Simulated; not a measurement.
Molecular dynamics on a 1×1×1 supercell (4 atoms) of TlBiTe2 (ordering on rocksalt), relaxed with r2SCAN. Forces come from r2SCAN: a Langevin thermostat at fixed volume, 200 K, steps of 1 fs. Spin polarisation is off, nuclei are classical, and the run is far too short for thermal averages. The structure comes from a prototype and may be hypothetical.

```yaml
crystal:
  lattice:
    - [2.2773087974, 1.3148048472, 7.9396391512]
    - [-2.2773087974, 1.3148048472, 7.9396391512]
    - [0.0, -2.6296096944, 7.9396391512]
  atoms:
    - { symbol: Tl, position: [1.0, 0.0, 0.0] }
    - { symbol: Bi, position: [0.5, 0.5, 0.5] }
    - { symbol: Te, position: [0.2408639345, 0.2408639345, 0.2408639345] }
    - { symbol: Te, position: [0.7591360655, 0.7591360655, 0.7591360655] }
kpoints:
  mp_grid: { grid: [4, 4, 4] }
hamiltonian:
  xc: r2scan
scf:
  occupations: { method: fermi_dirac, width: 0.02 }
md:
  ensemble: nvt_langevin
  temperature: 200
  timestep: 1.0
  n_steps: 30
  initial_velocities: maxwell_boltzmann
  seed: 5080
```

Command: `dft run input.yaml --threads 4 --pin off --max-ram 3686MiB --backend cpu --events-out ev --progress --plain --runs-dir out`.

**Question.** What wall time did it need on 4 threads of Arm Neoverse V1, with other jobs on the host, and what peak of host memory did it reach?

**Answer.** About 3.3 min, with a peak of 0.93 GiB.

```csv
step,t (fs),T (K),free energy F from step 0 (meV/atom),kinetic energy (meV/atom),largest force (eV/Å)
0,0,150,0.0,19.4,0.00
1,1,143,0.0,18.5,0.01
2,2,138,0.0,17.9,0.02
3,3,153,0.1,19.8,0.04
4,4,163,0.1,21.1,0.05
5,5,144,0.2,18.7,0.06
6,6,161,0.2,20.8,0.07
7,7,165,0.3,21.4,0.09
8,8,177,0.4,22.9,0.10
9,9,176,0.5,22.7,0.11
10,10,165,0.6,21.4,0.13
11,11,157,0.8,20.3,0.14
12,12,157,0.9,20.3,0.15
13,13,149,1.1,19.2,0.16
14,14,169,1.2,21.9,0.18
15,15,167,1.4,21.6,0.19
16,16,171,1.6,22.1,0.20
17,17,177,1.8,22.8,0.22
18,18,154,2.1,19.9,0.23
19,19,152,2.3,19.7,0.24
20,20,126,2.5,16.2,0.25
21,21,131,2.8,16.9,0.27
22,22,139,3.0,17.9,0.28
23,23,149,3.3,19.3,0.29
24,24,175,3.6,22.6,0.30
25,25,195,3.9,25.1,0.32
26,26,182,4.3,23.5,0.33
27,27,159,4.6,20.6,0.34
28,28,177,4.9,22.8,0.36
29,29,170,5.2,21.9,0.37
30,30,175,5.6,22.6,0.38
```

The temperature starts at 150 K, is lowest at step 20 (126 K, 20 fs) and ends at 175 K. The first value is 3/4 of the setting, since velocities are drawn without the motion of the centre of mass and T is counted over all atoms. By the last step the atoms have moved 0.05 Å in the root mean square, the drift of the whole cell taken out, 0.07 Å at most.

Positions (Å) and forces (eV/Å) at step 30:
```
Tl   2.264   1.305   7.963     0.014  -0.002  -0.049
Bi  -0.010  -0.006  11.901     0.030   0.000   0.125
Te  -0.030   0.010   5.702     0.204  -0.088   0.195
Te   0.063  -0.028  18.121    -0.248   0.090  -0.271
```
